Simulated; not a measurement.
The elements of this relaxed trial crystal are hidden behind letters.

```
lattice vectors (Å)
   0.0000    2.9181    2.9181
   2.9181    0.0000    2.9181
   2.9181    2.9181    0.0000
fractional positions
X 0.2500 0.2500 0.2500
X 0.7500 0.7500 0.7500
X 0.5000 0.5000 0.5000
Z 0.0000 0.0000 0.0000
```

These are results of DFT PBE, scalar-relativistic, plane waves, PAW, not measurements. The final run on the 4-atom cell used 420 eV, a Γ-centred 14×14×14 mesh, 0.10 eV smearing and collinear spin.

| Quantity | Value |
| --- | --- |
| Space group | Fm-3m (No. 225) |
| Conventional cell | a = 5.836 Å |
| Volume per atom | 12.42 Å³ |
| Density | 6.18 g/cm³ |
| Formation energy | +0.03 eV/atom |
| Gap on the 14×14×14 mesh of the 4-atom cell | 0 eV (a metal) |
| Net moment per atom | 0.00 μB |

Energies are uncorrected and count from the elements' standard states at the same level.

Question: X is a d-block element of period 4 and Z is a p-block element of period 3. Which elements are they?

Answer: X = V, Z = S, so the formula is V3S, here in the BiF3 (D0_3) type. Density times volume gives a mean mass of 6.18 × 12.42/1.6605 = 46.2 u per atom, and this set has 46.2 u. Among the elements that the hints allow, noble gases aside, only these give it. Around V on a site of symmetry -43m lie 4 S at 2.53 Å, 4 V at 2.53 Å and 6 V at 2.92 Å; around V on a site of symmetry m-3m lie 8 V at 2.53 Å and 6 S at 2.92 Å; around S lie 8 V at 2.53 Å and 6 V at 2.92 Å.

No Hubbard U is applied to the 3d shell of V. Symmetry constrained the relaxation, so the result can be a saddle point.

Wall times with 4 atoms in the input, where recorded: PBE single point, 8.3 s; PBE cell relaxation (2 runs), 36 to 43 s each. They ran on one thread of Intel Xeon Platinum 8581C (Emerald Rapids). Launch command: `dft run input.yaml --threads 1 --pin off --max-ram 2560MiB --backend cpu --events-out ev --progress --plain --runs-dir out`. Each time covers all that its run computed. The hosts were shared with other jobs. The program was a development build.
